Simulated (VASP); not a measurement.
# MoS2 in VASP: single point with r2SCAN+rVV10

Aim: the single point of MoS2 with r2SCAN+rVV10.

All numbers are computed with VASP 6.6.1; they aren't measurements. Logs are shortened: lines on timing, memory, paths and dates and some standing lists are left out, and cuts for length are marked.

### 1 Starting point

The cell holds a slab with vacuum, 3 atoms: a = 3.172 Å, b = 3.172 Å, c = 30.317 Å, α = 90.00°, β = 90.00°, γ = 120.00°.

The cell was built by a generator and needn't be a form met in nature.

### 2 Single point, r2SCAN+rVV10

Contents of POSCAR:

```
MoS2
1.0
    3.1722934733      0.0000000000      0.0000000000
   -1.5861467366      2.7472867361      0.0000000000
    0.0000000000      0.0000000000     30.3169170444
S Mo
2 1
Direct
    0.6666666667      0.3333333333      0.6632399801
    0.6666666667      0.3333333333      0.7666443241
    0.3333333333      0.6666666667      0.7153680045
```

Contents of INCAR.step1:

```
SYSTEM = MoS2
ALGO = Normal
DIPOL = 0.5 0.5 0.715
EDIFF = 1E-4
ENCUT = 520
GGA = PE
IDIPOL = 3
ISMEAR = 0
LASPH = .True.
LCHARG = .False.
LDIPOL = .True.
LREAL = .False.
LWAVE = .True.
NBANDS = 20
NELM = 100
PREC = Accurate
SIGMA = 0.04
```

Contents of INCAR.step2:

```
SYSTEM = MoS2
ALGO = Normal
BPARAM = 11.95
CPARAM = 0.0093
DIPOL = 0.5 0.5 0.715
EDIFF = 1E-6
ENCUT = 520
IDIPOL = 3
ISIF = 2
ISMEAR = 0
ISTART = 1
IVDW_NL = 2
LASPH = .True.
LCHARG = .False.
LDIPOL = .True.
LMIXTAU = .True.
LREAL = .False.
LUSE_VDW = .True.
LWAVE = .False.
METAGGA = R2SCAN
NBANDS = 20
NELM = 100
PREC = Accurate
SIGMA = 0.04
```

Contents of KPOINTS:

```
k-points
0
Gamma
  15 15 1
  0 0 0
```

Potentials or basis: VASP PAW PBE potentials, release 64 (S, Mo_sv).

Run with:

```
> cat potpaw_PBE.64/S/POTCAR potpaw_PBE.64/Mo_sv/POTCAR > POTCAR
> cp INCAR.step1 INCAR
> mpirun -np 1 vasp_std > vasp.out
> cp INCAR.step2 INCAR
> mpirun -np 1 vasp_std > vasp.out
```

OUTCAR:

```text
SYSTEM = MoS2
   BPARAM = 11.95
   EDIFF = 1E-6
   ENCUT = 520
   ISIF = 2
   ISMEAR = 0
   ISTART = 1
   IVDW_NL = 2
   LASPH = .True.
   LREAL = .False.
   METAGGA = R2SCAN
   NELM = 100
   PREC = Accurate

 ion  position               nearest neighbor table
   1  0.667  0.333  0.663-   3 2.42   3 2.42   3 2.42
   2  0.667  0.333  0.767-   3 2.40   3 2.40   3 2.40
   3  0.333  0.667  0.715-   2 2.40   2 2.40   2 2.40   1 2.42   1 2.42   1 2.42

  LATTYP: Found a hexagonal cell.
 ALAT       =     3.1722934733
 C/A-ratio  =     9.5567819622

  Lattice vectors:

 A1 = (   3.1722934733,   0.0000000000,   0.0000000000)
 A2 = (  -1.5861467366,   2.7472867361,   0.0000000000)
 A3 = (   0.0000000000,   0.0000000000,  30.3169170444)

Analysis of symmetry for initial positions (statically):
=====================================================================
 Subroutine PRICEL returns:
 Original cell was already a primitive cell.

 Routine SETGRP: Setting up the symmetry group for a
 hexagonal supercell.

 Subroutine GETGRP returns: Found  6 space group operations
 (whereof  6 operations were pure point group operations)
 out of a pool of 24 trial point group operations.

The static configuration has the point symmetry C_3v.

Analysis of symmetry for dynamics (positions and initial velocities):
=====================================================================
 Subroutine PRICEL returns:
 Original cell was already a primitive cell.

 Routine SETGRP: Setting up the symmetry group for a
 hexagonal supercell.

 Subroutine GETGRP returns: Found  6 space group operations
 (whereof  6 operations were pure point group operations)
 out of a pool of 24 trial point group operations.

The dynamic configuration has the point symmetry C_3v.

 Subroutine INISYM returns: Found  6 space group operations
 (whereof  6 operations are pure point group operations),
 and found     1 'primitive' translations

----------------------------------------------------------------------------------------

                                     Primitive cell

  volume of cell :     264.2180

  direct lattice vectors                    reciprocal lattice vectors
[... 89 lines left out ...]
   EDIFF  = 0.1E-05   stopping-criterion for ELM
   LREAL  =      F    real-space projection
   EDIFFG = 0.1E-04   stopping-criterion for IOM
   NSW    =      0    number of steps for IOM
   IBRION =     -1    ionic relax: 0-MD 1-quasi-New 2-CG
   NFREE  =      0    steps in history (QN), initial steepest desc. (CG)
   ISIF   =      2    stress and relaxation
   ISYM   =      2    0-nonsym 1-usesym 2-fastsym
   POTIM  = 0.5000    time-step for ionic-motion
   TEBEG  =    0.0;   TEEND  =   0.0 temperature during run
   PSTRESS=    0.0 pullay stress
   NELECT =      26.0000    total number of electrons
   NUPDOWN=      -1.0000    fix difference up-down
   EMIN   =  10.00;   EMAX   =-10.00  energy-range for DOS
   EFERMI =   0.00;   METHOD = LEGACY
   ISMEAR =     0;   SIGMA  =   0.04  broadening in eV -4-tet -1-fermi 0-gaus
   EFERMI_NEDOS =   21; number of points for ismear=-14 and -15
   IALGO  =     38    algorithm
   IMIX   =      4    mixing-type and parameters
     AMIX     =   0.40;   BMIX     =  1.00
     AMIX_MAG =   1.60;   BMIX_MAG =  1.00
  volume/ion in A,a.u.               =      88.07       594.34
  Fermi-wavevector in a.u.,A,eV,Ry     =   0.755809  1.428271  7.772282  0.571247
  Thomas-Fermi vector in A             =   1.853787
   LORBIT       =      0    0 simple, 1 ext, 2 COOP (PROOUT), +10 PAW based schemes
   METAGGA = R2SCAN    functional components
   LHFCALC =     F    Hartree Fock is set to
   AEXX    =    0.0000 exact exchange contribution
   IVDW_NL    =     2    kernel type
   BPARAM     =11.9500
   IVDW    =     0    specifies the selected vdW correction
   LEPSILON=     F    determine dielectric tensor
   LRPA    =     F    only Hartree local field effects (RPA)
 non-spin polarized calculation
 Gauss-broadening in eV      SIGMA  =   0.04
  energy-cutoff  :      520.00
  volume of cell :      264.22
 maximum number of plane-waves:      7152
 NGX is ok and might be reduce to    24
   NGX = 11   NGY = 11   NGZ =113

 number of electron      25.9999998 magnetization

 dipolmoment           0.000000      0.000000      0.000698 electrons x Angstroem

 Free energy of the ion-electron system (eV)
  ---------------------------------------------------
  ext. energy  EPLUGINS =         0.00000000
  ---------------------------------------------------
  free energy    TOTEN  =       -44.34592511 eV

  energy without entropy =      -44.34592511  energy(sigma->0) =      -44.34592511

 E-fermi :  -3.2513     XC(G=0):  -2.5662

 val. band max:       -3.5520885624   @ k =   0.3333   0.3333   0.0000
 cond. band min:      -1.7162358953   @ k =   0.3333   0.3333   0.0000
 fundamental gap:      1.8358526671
 Fermi energy:        -3.2512943661

 k-point     1 :       0.0000    0.0000    0.0000
  band No.  band energies     occupation
      1     -66.3355      2.00000
      2     -39.7533      2.00000
      3     -39.5274      2.00000
      4     -39.5274      2.00000
      5     -18.3178      2.00000
      6     -16.9589      2.00000
[... 541 lines left out ...]
     19       5.7489      0.00000
     20       6.3213      0.00000

 [... further k-points ...]

------------------------ aborting loop because EDIFF is reached ----------------------------------------

 vacuum level on the upper side and lower side of the slab       (xc-potential included)         0.036         0.023

  FORCE on cell =-STRESS in cart. coord.  units (eV):
  Direction    XX          YY          ZZ          XY          YZ          ZX
  --------------------------------------------------------------------------------------
  -------------------------------------------------------------------------------------
  Total       -0.1625108     -0.1625108     -0.6937148     -0.0000000      0.0000000     -0.0000000
  in kB       -0.9854407     -0.9854407     -4.2065801     -0.0000000      0.0000000     -0.0000000
  external PRESSURE =      -2.0591538 kB  Pullay stress =       0.0000000 kB

 VOLUME and BASIS-vectors are now :
 -----------------------------------------------------------------------------
  energy-cutoff  :      520.00
  volume of cell :      264.22
      direct lattice vectors                 reciprocal lattice vectors
     3.172293473  0.000000000  0.000000000     0.315229347  0.181997748  0.000000000
    -1.586146737  2.747286736  0.000000000     0.000000000  0.363995497  0.000000000
     0.000000000  0.000000000 30.316917044     0.000000000  0.000000000  0.032984884

 POSITION                                       TOTAL-FORCE (eV/Angst)
 -----------------------------------------------------------------------------------
      1.58615      0.91576     20.10739         0.000000      0.000000      0.411058
      1.58615      0.91576     23.24229        -0.000000      0.000000     -0.013792
     -0.00000      1.83152     21.68775         0.000000     -0.000000     -0.397266
 -----------------------------------------------------------------------------------
    total drift:                                0.000001      0.000001     -0.002346

  FREE ENERGIE OF THE ION-ELECTRON SYSTEM (eV)
  ---------------------------------------------------
  free  energy   TOTEN  =       -44.3459251080 eV

  energy  without entropy=      -44.3459251080  energy(sigma->0) =      -44.34592511

 vacuum level on the upper side and lower side of the slab         2.644         2.630
```

OUTCAR.step1:

```text
SYSTEM = MoS2
   EDIFF = 1E-4
   ENCUT = 520
   GGA = PE
   ISMEAR = 0
   LASPH = .True.
   LREAL = .False.
   NELM = 100
[... 784 lines left out ...]
      1.58615      0.91576     23.24229        -0.000000      0.000000      0.170122
     -0.00000      1.83152     21.68775         0.000000     -0.000000     -0.385447
 -----------------------------------------------------------------------------------
    total drift:                                0.000000     -0.000000     -0.001038

  FREE ENERGIE OF THE ION-ELECTRON SYSTEM (eV)
  ---------------------------------------------------
  free  energy   TOTEN  =       -21.8484188820 eV

  energy  without entropy=      -21.8484188820  energy(sigma->0) =      -21.84841888

 vacuum level on the upper side and lower side of the slab         2.172         2.187
```

OSZICAR.step1:

```text
N       E                     dE             d eps       ncg     rms          rms(c)
DAV:   1     0.148369809374E+03    0.14837E+03   -0.12771E+04  1512   0.972E+02
DAV:   2    -0.966972422205E+01   -0.15804E+03   -0.15290E+03  1512   0.207E+02
DAV:   3    -0.231906600233E+02   -0.13521E+02   -0.13450E+02  1476   0.548E+01
DAV:   4    -0.233552654635E+02   -0.16461E+00   -0.16415E+00  1392   0.690E+00
DAV:   5    -0.233589865622E+02   -0.37211E-02   -0.37207E-02  1448   0.101E+00    0.237E+01
DAV:   6    -0.222689032563E+02    0.10901E+01   -0.11594E+01  1184   0.199E+01    0.894E+00
DAV:   7    -0.220870463170E+02    0.18186E+00   -0.59622E+00  1176   0.135E+01    0.600E+00
DAV:   8    -0.218531562439E+02    0.23389E+00   -0.12544E+00  1240   0.652E+00    0.156E+00
DAV:   9    -0.218530505564E+02    0.10569E-03   -0.40838E-02  1348   0.123E+00    0.833E-01
DAV:  10    -0.218490337995E+02    0.40168E-02   -0.14338E-02  1280   0.741E-01    0.194E-01
DAV:  11    -0.218485042699E+02    0.52953E-03   -0.83426E-04  1468   0.171E-01    0.670E-02
DAV:  12    -0.218484188820E+02    0.85388E-04   -0.13313E-04   984   0.573E-02
   1 F= -.21848419E+02 E0= -.21848419E+02  d E =-.667711E-31
```

It took 14 min on 1 thread of AMD EPYC 9R45 (Zen 5), shared host; peak memory 0.9 GiB.

Results:

| Quantity | Value |
| --- | --- |
| Free energy | -44.3459 eV |
| Largest force | 0.411 eV/Å |
| Band gap on the k mesh | 1.84 eV, direct |

Forces on the atoms (eV/Å):
```
S    0.000  0.000  0.411
S    0.000  0.000 -0.014
Mo   0.000  0.000 -0.397
```

Levels at points of the mesh, in eV from the valence-band top:
```
           k point  band 9  band 10  band 11  band 12  band 13  band 14  band 15  band 16  band 17  band 18
(0.00, 0.00, 0.00)   -2.71    -1.93    -1.56    -1.56    -0.02     2.97     2.97     3.21     3.21     5.98
```

Caveat: the PAW data sets were made with another functional, which shifts forces and pressure a little.
